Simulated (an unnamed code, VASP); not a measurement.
# ZnS2: VASP beside the unnamed code

```xyz
6
Lattice="4.6892 0.0000 0.0000 0.0000 4.6892 0.0000 0.0000 0.0000 4.9754" Properties=species:S:1:pos:R:3 pbc="T T T"
Zn    2.3446    2.3446    0.0000
Zn    0.0000    0.0000    2.4877
S     0.0000    2.3446    3.7316
S     2.3446    0.0000    3.7316
S     0.0000    2.3446    1.2438
S     2.3446    0.0000    1.2438
```

Alike in both runs: functional PBE; k mesh 4 × 4 × 4; occupations gaussian, width 0.1 eV; no spin polarisation.

The unnamed code relaxed the structure, and its values are those at the end. VASP's run is a single point on that final structure, the one shown.

|  | VASP | unnamed code |
| --- | --- | --- |
| version | VASP 6.6.1 | unnamed code |
| potentials or method | VASP PAW PBE potentials, release 64 (Zn, S) | scalar-relativistic, plane waves, PAW |
| plane-wave cutoff (eV) | 520 | 420 |
| valence electrons in the cell | 48 | 48 |

```csv
,VASP,unnamed code,unnamed code less VASP
gap on the k mesh at the Fermi level (eV),none,none,-
pressure (GPa),0.1,0.0,-0.03
```

A gap of «none» marks a metal or a gap that the smearing closes. The functional is the same, so the differences come from potentials, cutoffs and numerics.

How long it took:

- unnamed code: 55 s of wall time on 1 thread of an Arm Neoverse V1, started by `dft run input.yaml --threads 1 --pin off --max-ram 2560MiB --backend cpu --events-out ev --progress --plain --runs-dir out`.

Each run was timed once on a shared host, so it is rough. The unnamed code's time covers its whole relaxation, of 11 steps. The unnamed code was a development build. These times show the scale of the cost.
